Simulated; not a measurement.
# NdS in the antiNiAs structure

The computed numbers are results of PBE+U (U_eff = 6 eV on Nd 4f), scalar-relativistic (collinear spin) in a plane-wave PAW code at 420 eV, Γ-centred 8×8×4 mesh, 0.05 eV Gaussian smearing; PAW files: the program's generated set soft_2.

```cif
data_structure
_symmetry_space_group_name_H-M 'P 1'
_symmetry_Int_Tables_number 1
_cell_length_a 3.9905
_cell_length_b 3.9905
_cell_length_c 6.9285
_cell_angle_alpha 90.000
_cell_angle_beta 90.000
_cell_angle_gamma 120.000
_cell_volume 95.55
loop_
_atom_site_label
_atom_site_type_symbol
_atom_site_fract_x
_atom_site_fract_y
_atom_site_fract_z
_atom_site_occupancy
Nd1 Nd 0.33333 0.66667 0.25013 1
Nd2 Nd 0.66667 0.33333 0.75013 1
S1 S 0.00000 0.00000 0.99987 1
S2 S 0.00000 0.00000 0.49987 1
```

This is a trial structure; measured cells of the compound in the Crystallography Open Database are in space group Fm-3m (rock salt).

Magnetic state: ferromagnetic, site spin moments Nd 3.03 μB.

Task: Which orbitals carry the states at the Fermi level, and how many states are there?

Result: Within 0.1 eV of it: Nd 5d 76 %, Nd 4f 14 % (shares among the projected shells; no valence p shell of Nd is among them). The density of states at the Fermi level is about 1.8 states/eV per cell, averaged over 0.3 eV.

Density of states (tetrahedra, averaged over 0.4 eV; states/eV per cell of 4 atoms; energy in eV from the Fermi level):

```
E (eV)   DOS
 -5.65   2.6
 -5.25   4.4
 -4.85   5.4
 -4.45   5.6
 -4.05   6.8
 -3.65   3.0
 -3.25   1.6
 -2.85   0.4
 -2.45   0.0
 -2.05   0.0
 -1.65   0.1
 -1.25   0.8
 -0.85   1.5
 -0.45   1.6
 -0.05   1.8
  0.35   2.6
  0.75  20.1
  1.15   2.9
  1.55   4.2
  1.95  19.5
  2.35   7.6
  2.75  15.4
  3.15   9.1
  3.55   6.2
  3.95   4.9
  4.35   3.9
  4.75   3.3
  5.15   2.5
```

Open d and f shells can converge to several self-consistent states; this is the one that the run reached. For elements this heavy, spin–orbit coupling would shift levels and gaps; it isn't included here. Site moments are of spin, integrated over atomic spheres. Only parallel moments were tried, so the real magnetic order may be another.

A lower state of the open shells can't be excluded, and forces and pressures are less sure for it.

Timing: the run behind this (4 atoms in its input, 2 SCF iterations) took 75 s of wall time on 2 threads of Arm Neoverse V2, with a peak memory of 1 GiB. Command: `dft run input.yaml --threads 2 --pin off --max-ram 2662MiB --backend cpu --events-out ev --progress --plain --runs-dir out`. The host was shared, so the time is rough. The program was a development build.
